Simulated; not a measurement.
Theory: DFT PBE, scalar-relativistic, plane waves, PAW. All cells share a 420 eV cutoff and Γ-centred k meshes spaced at most about 0.3 Å⁻¹ (about 0.25 or finer for metals, 2π included). No spin polarisation.

These are static total energies at zero pressure.

Task: Which of these relaxed structures of Al3B2As is the lowest in energy?
1. Space group P-62m (No. 189), hexagonal, a = 6.507 Å, c = 2.817 Å. Around Al lie 2 B at 2.10 Å and 2 As at 2.71 Å; around B lie 3 Al at 2.10 Å; As has 6 Al at 2.71 Å and 2 As at 2.82 Å.
2. Space group I4/mmm (No. 139), tetragonal, a = 3.837 Å, c = 12.693 Å. Around Al on a site of symmetry -4m2 lie 4 B at 2.19 Å and 4 Al at 2.71 Å; Al on a site of symmetry 4/mmm has 2 B at 2.12 Å and 4 As at 2.71 Å; B has 5 Al at 2.12–2.19 Å; As has 4 Al at 2.71 Å.
3. Space group C2 (No. 5), monoclinic, a = 10.955 Å, b = 3.869 Å, c = 3.882 Å, β = 92.8°. Around Al on a site of symmetry 1 lie 4 B at 2.19–2.27 Å; around Al on a site of symmetry 2 lie 2 B at 2.21 Å and 2 As at 2.56 Å; B has 1 As at 2.16 Å and 5 Al at 2.19–2.27 Å; As has 2 B at 2.16 Å, 2 Al at 2.56 Å and 6 Al at 2.93–3.10 Å.

Result: 3. The next of these, cell 2, lies 0.34 eV/atom higher. Counting Al or B atoms around As (for each partner element, those within 1.25 times its shortest distance or 1.15 times the sum of covalent radii, where it is the nearest in units of that sum or under 1.3; a plus sign parts groups by distance over the sum of covalent radii): cell 3 has As 4+6; cell 2 has As 4; cell 1 has As 6. Origin: cell 1 and cell 2, invented; cell 3, invented, then shaken at random and relaxed again. Shaken at random and relaxed again, cell 2 falls into cell 3, 0.34 eV/atom lower, so it is a saddle point or a shallow minimum. Even the lowest of the cells shown lies +0.08 eV/atom against the elements.

Cells without such a test can be saddle points. Some candidate types were left out of the draw beforehand, so a known form may be missing.
